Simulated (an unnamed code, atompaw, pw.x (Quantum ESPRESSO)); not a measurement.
## pw.x on sc H: one setting changed

Potential: PAW, atompaw 4.2.0.5, PBE; core none, reference 1s1; waves: 1s (bound): rc 1.45 bohr; 1s channel at 3.55 Ry: rc 1.45 bohr; 2p channel at 0.25 Ry: rc 1.65 bohr; local part: troulliermartins scheme with l = 2 at 0 Ry, radius 1.25 bohr; core correction: none; augmentation: sinc compensation charge, radius 1.65 bohr; PAW radius 1.65 bohr; waves and projectors: custom rrkj vanderbiltortho.

The reference run (k-mesh 18³, cutoffs 40/400 Ry, Fermi–Dirac 0.01 Ry, mixing_beta 0.4, conv_thr 1e-9, no spin) gives 0.30 GPa at 3.057 Å³/atom, where all-electron LAPW gives 1.13 GPa. This run, with its own iteration cap, changes input_dft to pbee, a wrong or extreme entry chosen on purpose.

```
&control
  calculation='scf', prefix='x', pseudo_dir='./', outdir='./tmp', tstress=.true., disk_io='none'
/
&system
  ibrav=0, nat=1, ntyp=1, ecutwfc=40, ecutrho=400, nbnd=7,
  occupations='smearing', smearing='fd', degauss=0.01, input_dft='pbee'
/
&electrons
  conv_thr=1e-09, mixing_beta=0.4, electron_maxstep=70
/
ATOMIC_SPECIES
H 1.0 H.UPF
CELL_PARAMETERS angstrom
  1.45132657 0.00000000 0.00000000
  0.00000000 1.45132657 0.00000000
  0.00000000 0.00000000 1.45132657
ATOMIC_POSITIONS crystal
H 0.0000 0.0000 0.0000
K_POINTS automatic
18 18 18 0 0 0
```

```bash
pw.x < H.scf.in > H.scf.out
```

Q: How does the run end?

A: It converges in 5 iterations; the free energy moves by +9.00 eV/atom and the pressure by +127.67 GPa. The name is a misspelling that pw.x reads only in part, so most of exchange and correlation is missing and the result is not meaningful.

```
Exchange-correlation= PBEE
     Message from routine setup:
     using ibrav=0 with symmetry is DISCOURAGED, use correct ibrav instead
     lattice parameter (alat)  =       2.7426  a.u.
     unit-cell volume          =      20.6297 (a.u.)^3
     number of electrons       =         1.00
     number of Kohn-Sham states=            7
     kinetic-energy cutoff     =      40.0000  Ry
     charge density cutoff     =     400.0000  Ry
     scf convergence threshold =      1.0E-09
     Exchange-correlation= PBEE
     number of k points=   220  Fermi-Dirac smearing, width (Ry)=  0.0100
     iteration #  1     ecut=    40.00 Ry     beta= 0.40
     total energy              =      -0.42477240 Ry
     estimated scf accuracy    <       0.00034077 Ry
     iteration #  2     ecut=    40.00 Ry     beta= 0.40
     total energy              =      -0.42464197 Ry
     estimated scf accuracy    <       0.00011460 Ry
     iteration #  3     ecut=    40.00 Ry     beta= 0.40
     total energy              =      -0.42464668 Ry
     estimated scf accuracy    <       0.00000022 Ry
     iteration #  4     ecut=    40.00 Ry     beta= 0.40
     total energy              =      -0.42464657 Ry
     estimated scf accuracy    <       0.00000011 Ry
     iteration #  5     ecut=    40.00 Ry     beta= 0.40
     the Fermi energy is    14.7754 ev
!    total energy              =      -0.42464657 Ry
     estimated scf accuracy    <          6.2E-10 Ry
     smearing contrib. (-TS)   =      -0.00044122 Ry
     convergence has been achieved in   5 iterations
          total   stress  (Ry/bohr**3)                   (kbar)     P=     1279.77
     Message from routine punch:
     Nothing written, as per user request (disk_io='none')
```

The run took about 2.5 s on one core of a shared host (Intel(R) Xeon(R) Platinum 8488C, 96 threads, 372 GiB, load 67).

The version of Quantum ESPRESSO was 7.5.
